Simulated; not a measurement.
# A relaxed cell of Li₃Cl against its rivals

Atoms and cell were relaxed at zero pressure (32.6 % in volume from the start). The relaxed cell:

```
Li Cl
1.0
     4.15251    0.00000    0.00000
     0.00000    4.15251    0.00000
     0.00000    0.00000    4.15251
Li Cl
3 1
Cartesian
  0.0000 2.0763 2.0763
  2.0763 0.0000 2.0763
  2.0763 2.0763 0.0000
  0.0000 0.0000 0.0000
```

Space group Pm-3m (No. 221); conventional cell a = 4.153 Å, b = 4.153 Å, c = 4.153 Å, α = 90.00°, β = 90.00°, γ = 90.00°.

Method: PBE, PAW datasets, plane waves to 420 eV, 8×8×8 Γ-centred mesh, fermi-dirac occupations of width 0.025 eV. Spin: none; no U, no spin-orbit coupling.

Question: What is its formation energy?

Answer: -0.652 eV an atom at 0 K against the elements' lowest computed crystals and the free molecules of gases, with no empirical correction.

Question: Does it lie on the convex hull?

Answer: Among the phases that we computed and relaxed alike, the lowest mixture with other formulas is 50 % Li + 50 % LiCl (shares of atoms). The cell lies 289 meV an atom above it, so it would gain by splitting into them.

The start was: a known structure type with other elements put in, at an estimated volume. An invented cell need not be a known compound.

Caveats: differences under 20 meV an atom lie within the error of meshes and cutoff; the relaxation keeps the start's symmetry, so a distorted cell may lie lower.

Timing: the run behind this (4 atoms in its input) needed 22 s of wall time on 2 threads of Intel Xeon Platinum 8259CL (Skylake/Cascade Lake), with a peak memory of 0.42 GiB. Launch command: `dft run input.yaml --threads 2 --pin off --max-ram 2560MiB --backend cpu --events-out ev --progress --plain --runs-dir out`. The host was shared, so the time is rough. The program was a development build.
